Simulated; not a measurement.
**64-atom supercell of zincblende GaN**

Aim: the perfect cell at several levels of theory (PBEsol, HSE06 and r²SCAN), as the reference that defects and stacks are counted from.

Method: density functional theory, PAW datasets, plane waves.

## Step 1: The system as built

64 atoms (32 Ga, 32 N); a = 8.996 Å, b = 8.996 Å, c = 8.996 Å, α = 90.00°, β = 90.00°, γ = 90.00°.

Steps to follow: (2) PBEsol cell relaxation at the single k point (½, ½, ½), on 7 threads; (3) HSE06 single point at the Γ point alone, on 7 threads; (4) r²SCAN single point at the Γ point alone, on 7 threads.

## Step 2: PBEsol relaxation of the cell and the positions

Contents of in.yaml:

```yaml
crystal:
  lattice:
    - [8.996242, 0.000000, 0.000000]
    - [0.000000, 8.996242, 0.000000]
    - [0.000000, 0.000000, 8.996242]
  atoms:
    - { symbol: Ga, position: [0.000000, 0.000000, 0.000000] }
    - { symbol: Ga, position: [0.000000, 0.000000, 0.500000] }
    - { symbol: Ga, position: [0.000000, 0.500000, 0.000000] }
    - { symbol: Ga, position: [0.000000, 0.500000, 0.500000] }
    - { symbol: Ga, position: [0.500000, 0.000000, 0.000000] }
    - { symbol: Ga, position: [0.500000, 0.000000, 0.500000] }
    - { symbol: Ga, position: [0.500000, 0.500000, 0.000000] }
    - { symbol: Ga, position: [0.500000, 0.500000, 0.500000] }
    - { symbol: Ga, position: [0.250000, 0.250000, 0.000000] }
    - { symbol: Ga, position: [0.250000, 0.250000, 0.500000] }
    - { symbol: Ga, position: [0.250000, 0.750000, 0.000000] }
    - { symbol: Ga, position: [0.250000, 0.750000, 0.500000] }
    - { symbol: Ga, position: [0.750000, 0.250000, 0.000000] }
    - { symbol: Ga, position: [0.750000, 0.250000, 0.500000] }
    - { symbol: Ga, position: [0.750000, 0.750000, 0.000000] }
    - { symbol: Ga, position: [0.750000, 0.750000, 0.500000] }
    - { symbol: Ga, position: [0.250000, 0.000000, 0.250000] }
    - { symbol: Ga, position: [0.250000, 0.000000, 0.750000] }
    - { symbol: Ga, position: [0.250000, 0.500000, 0.250000] }
    - { symbol: Ga, position: [0.250000, 0.500000, 0.750000] }
    - { symbol: Ga, position: [0.750000, 0.000000, 0.250000] }
    - { symbol: Ga, position: [0.750000, 0.000000, 0.750000] }
    - { symbol: Ga, position: [0.750000, 0.500000, 0.250000] }
    - { symbol: Ga, position: [0.750000, 0.500000, 0.750000] }
    - { symbol: Ga, position: [0.000000, 0.250000, 0.250000] }
    - { symbol: Ga, position: [0.000000, 0.250000, 0.750000] }
    - { symbol: Ga, position: [0.000000, 0.750000, 0.250000] }
    - { symbol: Ga, position: [0.000000, 0.750000, 0.750000] }
    - { symbol: Ga, position: [0.500000, 0.250000, 0.250000] }
    - { symbol: Ga, position: [0.500000, 0.250000, 0.750000] }
    - { symbol: Ga, position: [0.500000, 0.750000, 0.250000] }
    - { symbol: Ga, position: [0.500000, 0.750000, 0.750000] }
    - { symbol: N, position: [0.125000, 0.125000, 0.125000] }
    - { symbol: N, position: [0.125000, 0.125000, 0.625000] }
    - { symbol: N, position: [0.125000, 0.625000, 0.125000] }
    - { symbol: N, position: [0.125000, 0.625000, 0.625000] }
    - { symbol: N, position: [0.625000, 0.125000, 0.125000] }
    - { symbol: N, position: [0.625000, 0.125000, 0.625000] }
    - { symbol: N, position: [0.625000, 0.625000, 0.125000] }
    - { symbol: N, position: [0.625000, 0.625000, 0.625000] }
    - { symbol: N, position: [0.375000, 0.375000, 0.125000] }
    - { symbol: N, position: [0.375000, 0.375000, 0.625000] }
    - { symbol: N, position: [0.375000, 0.875000, 0.125000] }
    - { symbol: N, position: [0.375000, 0.875000, 0.625000] }
    - { symbol: N, position: [0.875000, 0.375000, 0.125000] }
    - { symbol: N, position: [0.875000, 0.375000, 0.625000] }
    - { symbol: N, position: [0.875000, 0.875000, 0.125000] }
    - { symbol: N, position: [0.875000, 0.875000, 0.625000] }
    - { symbol: N, position: [0.375000, 0.125000, 0.375000] }
    - { symbol: N, position: [0.375000, 0.125000, 0.875000] }
    - { symbol: N, position: [0.375000, 0.625000, 0.375000] }
    - { symbol: N, position: [0.375000, 0.625000, 0.875000] }
    - { symbol: N, position: [0.875000, 0.125000, 0.375000] }
    - { symbol: N, position: [0.875000, 0.125000, 0.875000] }
    - { symbol: N, position: [0.875000, 0.625000, 0.375000] }
    - { symbol: N, position: [0.875000, 0.625000, 0.875000] }
    - { symbol: N, position: [0.125000, 0.375000, 0.375000] }
    - { symbol: N, position: [0.125000, 0.375000, 0.875000] }
    - { symbol: N, position: [0.125000, 0.875000, 0.375000] }
    - { symbol: N, position: [0.125000, 0.875000, 0.875000] }
    - { symbol: N, position: [0.625000, 0.375000, 0.375000] }
    - { symbol: N, position: [0.625000, 0.375000, 0.875000] }
    - { symbol: N, position: [0.625000, 0.875000, 0.375000] }
    - { symbol: N, position: [0.625000, 0.875000, 0.875000] }
kpoints:
  mp_grid: { grid: [1, 1, 1], shift: [0.5, 0.5, 0.5] }
hamiltonian:
  xc: pbesol
scf:
  occupations: { method: fermi_dirac, width: 0.01 }
relax:
  f_tol: 0.03
  max_steps: 80
  escape_saddle: false
  adjacent_minimum: "off"
  cell: { fix: [shape] }
output:
  forces: true
  eigenvalues: true
  populations: true
```

Further steps of the session: HSE06 single point; r²SCAN single point.

Before running it: what results should come out? Wanted: for each run, top filled to lowest empty; energy; pressure.

As calculated:

| level | time | k points | top filled to lowest empty (eV) | energy (eV/atom) | pressure (GPa) |
| --- | --- | --- | --- | --- | --- |
| PBEsol, relaxation | 11 s (7 CPU threads) | (½, ½, ½) | 4.54 | -2061.3853 | 0.04 |
| HSE06 | 4 min (7 CPU threads) | Γ | 3.04 | -2084.1688 | - |
| r²SCAN | 20 s (7 CPU threads) | Γ | 2.15 | -2088.1565 | - |

```
     quantity                                                                      value
   relaxation                                           3 recorded steps, 0.00 eV gained
largest shift                                                                     0.00 Å
 relaxed cell  a = 8.997 Å, b = 8.997 Å, c = 8.997 Å, α = 90.00°, β = 90.00°, γ = 90.00°
```

**Reading.** The atoms kept their fractional positions, and energy and volume hardly changed. At the same k points, r²SCAN gives a spacing 0.89 eV smaller than the 3.04 eV of HSE06. Rows on different k points differ by sampling as well as by level. A measured gap of Ga32N32 is 3.299 eV (direct; 0 K; a printed reference work, textbook); the HSE06 3.04 eV misses it by -7.9 %. Other levels miss it by -35 % (r²SCAN). The calculated gaps hold no lattice vibrations or excitons. The HSE06 single point took about 12 times as long as the r²SCAN one on the same kind of device. With one k point the spacing samples only the states that fold onto it, so it can exceed the gap over the zone.

**Sources of the measured values.**

A printed reference work, textbook reports, for a bulk crystal of Ga32N32 at 0 K: band gap 3.299 eV (direct).

Timing: 3 timed runs behind this (inputs of 64 atoms) needed 11 s to 4 min of wall time each, on 7 threads (processor not recorded). Among them: r2SCAN single point, 20 s; HSE06 single point, 4 min. This isn't a like-for-like benchmark. The program was a development build.
